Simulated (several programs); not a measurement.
Many methods on one cell: NiSe2 (2H monolayer)

A free-standing 2H monolayer of NiSe2, relaxed with r2SCAN in the unnamed code, was computed with several methods. The sheet's in-plane cell has a = 3.538 Å, b = 3.538 Å (γ = 120.0°), and its outermost atoms lie 2.52 Å apart along the normal. Ni is surrounded by 6 Se at 2.40 Å; Se is surrounded by 3 Ni at 2.40 Å and 1 Se at 2.52 Å. These are computed values for a spin-unpolarised cell that may be hypothetical; none is a measurement.

```yaml
crystal:
  lattice:
    - [3.53772, 0.00000, 0.00000]
    - [-1.76886, 3.06375, 0.00000]
    - [0.00000, 0.00000, 30.12194]
  atoms:
    - { symbol: Ni, position: [0.33333, 0.66667, 0.29879] }
    - { symbol: Se, position: [0.66667, 0.33333, 0.34055] }
    - { symbol: Se, position: [0.66667, 0.33333, 0.25703] }
```
Periodic in the plane only; c spans the vacuum.

Gaps and times are for a single point on this cell. Times are rough, from shared hosts (AMD EPYC 7R13 Processor; Arm Neoverse V1; NVIDIA H100 80GB HBM3), and each method has its own mesh and cell size. PM6 (MOPAC), PM7 (MOPAC), GFN1-xTB (tblite), GFN2-xTB (tblite) treat a cluster of cells at its zone centre, which samples few k points: where these miss a band edge, the gap comes out too large for that reason alone. Gaps from k meshes are read at a limited set of points (mesh, symmetry points, PBE's band edges), so each method's own least gap may be somewhat smaller. xTB and the PM methods were fitted mostly to molecules, and can miss a solid's gap by electronvolts. Minimal bases can be far off for gaps. Times of the plane-wave ladder aren't listed, since it ran on unlike processors and cards. The open d shell was run without spin, which may not be the ground state of these methods, hybrids least of all. d marks a direct gap, i an indirect one (no mark: not told apart).

```csv
method,kind,gap (eV),atoms computed,processor time
GFN1-xTB (tblite),tight binding,0,cluster,–
GFN2-xTB (tblite),tight binding,0,cluster,–
PM6 (MOPAC),semi-empirical,4.00,cluster,–
PM7 (MOPAC),semi-empirical,3.04,cluster,–
light PBE (260 eV and a coarse mesh),light plane-wave,overlap 0.61,3,6.1 s
PBE+SOC,semilocal,overlap 0.63,3,–
PBE/single zeta (GPAW),small basis,overlap 0.49,3,–
LDA,semilocal,overlap 0.62,3,–
PBE,semilocal,overlap 0.57,3,–
PBE0,hybrid,1.06 i,3,–
HSE06,hybrid,0.35 i,3,–
r2SCAN,semilocal,overlap 0.46,3,–
HSE06+SOC,hybrid,0.26 i,3,–
```

With PBE and r2SCAN the bands overlap or touch, or nearly. Semilocal functionals can close a real gap, so this doesn't show a metal; small gaps of other methods may in turn close between the points read or with spin-orbit coupling, and the solid may be a semimetal.

Only the rows marked +SOC include spin-orbit coupling.
